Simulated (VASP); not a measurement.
# FeO: spin-polarised run without U

FeO, C2/m (no. 12), 4 atoms in the cell. LDA; PAW potentials Fe, O (LDA set).

Form of DFT+U: none; U: none; Moments started: antiparallel.

## Input

INCAR:
```
SYSTEM = FeO
PREC = Accurate ; ENCUT = 520
EDIFF = 1E-6 ; NELM = 200
ALGO = Normal ; ISMEAR = 0
SIGMA = 0.05 ; LREAL = .FALSE.
LASPH = .TRUE. ; LMAXMIX = 4
LORBIT = 11 ; LWAVE = .FALSE.
LCHARG = .FALSE. ; GGA = CA
VOSKOWN = 1 ; ISPIN = 2
MAGMOM = 4 -4 0 0 ; ISIF = 2
AMIX = 0.2 ; BMIX = 1E-4
AMIX_MAG = 0.8 ; BMIX_MAG = 1E-4
```

KPOINTS:
```
k-points
0
Gamma
  8 8 4
```

POSCAR:
```
FeO
1.0
    2.6823620000     -1.5244300000      0.0000000000
    2.6823620000      1.5244300000      0.0000000000
   -0.2343110000      0.0000000000      5.2694490000
Fe O
2 2
Direct
    0.0000000000      0.0000000000      0.5000000000
    0.0000000000      0.0000000000      0.0000000000
    0.3354670000      0.3354670000      0.7442990000
    0.6645330000      0.6645330000      0.2557010000
```

Commands:
```
cat potpaw_LDA.64/Fe/POTCAR potpaw_LDA.64/O/POTCAR > POTCAR
mpirun -np 4 vasp_std > vasp.out
```

## Result

- Gap (eV): 0.00
- Largest site moment (muB): 3.32

The moments started antiparallel.

Limits: this is another structure than the stable one of the compound; the cell is the same for all forms and was relaxed for none; one set of starting moments was run, so another spin state or magnetic order may lie lower; functionals without U often close the gap of such magnetic crystals.

VASP 6.6.1 took 126 s on 4 cores (Intel Xeon Platinum 8375C @ 2.90GHz (Ice Lake)), a shared host.
